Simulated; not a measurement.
Free-standing sheet of SiS₂ (a trial structure of the 1H type), relaxed with PBE+D3(BJ):

```
CELL_PARAMETERS angstrom
3.21643 0.00000 0.00000
-1.60822 2.78551 0.00000
0.00000 0.00000 32.00000
ATOMIC_POSITIONS crystal
Si 0.00000 0.00000 0.50000
S 0.33333 0.66667 0.54546
S 0.33333 0.66667 0.45454
```

These are results of an electronic-structure code, DFT PBE+D3(BJ), scalar-relativistic, plane waves, PAW, not measurements. Settings: cutoff 420 eV, Γ-centred mesh 12×12×1 on the computed 3-atom cell, Gaussian smearing of 0.01 eV; no spin polarisation. No periodic images along c.

* Band gap on the sampled k points: 0.13 eV
* Least direct gap: 1.11 eV
* Ionisation potential from the Kohn-Sham band edge: 5.49 eV
* Electron affinity from the Kohn-Sham band edge: 5.35 eV

Question: What does r2SCAN give at the same atoms (12×12×1 mesh, 500 eV)?

Answer: Band gap on the sampled k points 0.41 eV; least direct gap 1.45 eV; ionisation potential from the Kohn-Sham band edge 5.73 eV; electron affinity from the Kohn-Sham band edge 5.31 eV.

Gaps are read on the k points sampled, so a band crossing between them can be missed.

Wall time of the runs with 3 atoms in the input: r2SCAN single point, 33 s; PBE+D3(BJ) single point, 77 s. They ran on one thread (processor not recorded). This isn't a like-for-like benchmark. The program was a development build.
